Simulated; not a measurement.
## Two states of CaCrF₆

```
Cr Ca F
1.0
     2.72777    4.71404    0.01209
    -2.67263    4.68221    0.00074
    -0.00834   -3.12553    4.75065
Cr Ca F
1 1 6
Direct
  0.00112 0.98974 0.00001
  0.49574 0.49956 0.50170
  0.21634 0.63024 0.77061
  0.92772 0.22067 0.77846
  0.63733 0.91050 0.77396
  0.78638 0.36548 0.22314
  0.06853 0.77853 0.22578
  0.37751 0.06916 0.23129
```

Level: r2SCAN; 500 eV; 4×4×4 (shifted by 0, 0, 0.5 steps) mesh; fermi-dirac occupations (width 0.1 eV); the program, fixed geometry.

State A: Cr1 up (collinear spin). State B: no moments (no spin polarisation).

Question: Compare the two self-consistent states.

Answer: State A is lower by 211.9 meV an atom at zero smearing; in free energy at this smearing B lies +189.9 meV an atom from A.

| state | free energy (meV/atom) | largest moment in a small sphere (μB) | net moment (μB/cell) | gap on mesh (eV) | pressure (GPa) | largest force (eV/Å) |
| --- | --- | --- | --- | --- | --- | --- |
| A | 0.0 | 1.73 | 2.00 | 0.65 | -10.8 | 1.82 |
| B | 189.9 | 0.00 | 0.00 | metal | -11.3 | 1.95 |

Origin: a strained cell with displaced atoms, so it need not be a known compound. Caveats: an odd or shifted mesh can miss the band edges, so this level's true gap may be smaller; atoms or cell far from equilibrium; the Fermi level lies in a narrow band between gaps, which spin or distortion may split; the k mesh is coarse if the cell is a metal.

Run times: of two timed runs behind this (inputs of 8 atoms), the shorter took 51 s of wall time and the longer 2.3 min, on one thread (processor not recorded). The program was a development build.
